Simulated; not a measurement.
**Guessed and relaxed cells of SiP2**

The guess for SiP2 was made by a generator: random cell by space group and Wyckoff sites (P4/mmm, No. 123). Lengths were set from tabulated atomic sizes, so they are only a guess.

POSCAR.start

```
Si P
1.0
     3.16696    0.00000    0.00000
     0.00000    3.16696    0.00000
     0.00000    0.00000    5.49160
Si P
1 2
Cartesian
  1.5835 1.5835 2.7458
  1.5835 1.5835 1.1463
  1.5835 1.5835 4.3453
```

The calculation used an electronic-structure code, DFT PBE, scalar-relativistic, plane waves, PAW. Cutoff 420 eV, Gaussian smearing, Γ-centred meshes. Cell and atoms relax first on a coarse mesh and then on a finer one. In between, the cell is made exact in the group found at 0.06 Å. In metals the finer mesh still leaves noise of several meV/atom or more. The steps can't lower the symmetry of their start. No spin polarisation.

POSCAR.end

```
Si P
1.0
     2.49074    0.00000    0.00000
     0.00000    2.49074    0.00000
     0.00000    0.00000    7.42160
Si P
1 2
Direct
  0.50000 0.50000 0.50000
  0.50000 0.50000 0.16563
  0.50000 0.50000 0.83437
```

The symmetry stays P4/mmm (No. 123). The volume per atom shrinks by 16.4 %, from 18.4 to 15.3 Å³. The shortest distance goes from 1.60 Å (Si–P) to 2.46 Å (P–P). The ratio c/a of the conventional cell changes by a factor of 1.72. The energy falls by about 4.4 eV/atom (the start's value is from the coarse mesh).

| Item | Value |
| --- | --- |
| Volume per atom | 15.35 Å³ |
| Density | 3.25 g/cm³ |
| Energy over the elements | +0.17 eV/atom |
| Gap on the 18×18×6 mesh of the 3-atom cell | 0 eV (a metal) |

Formation energies are uncorrected and refer to the elements' standard structures at the same level. The references include black phosphorus. A positive value: parting into the elements would lower its energy.

The last run used Gaussian smearing of 0.10 eV. The reference form of P is held partly by dispersion forces, which this level lacks. A structure relaxed within its symmetry needn't be a true minimum. In all, the 3 runs took 80 s on 1 thread of Arm Neoverse V2, on a shared host. Another cell of SiP2 relaxed alike, in P4/mbm, lies 110 meV/atom lower, so this cell isn't the stable form at this level.
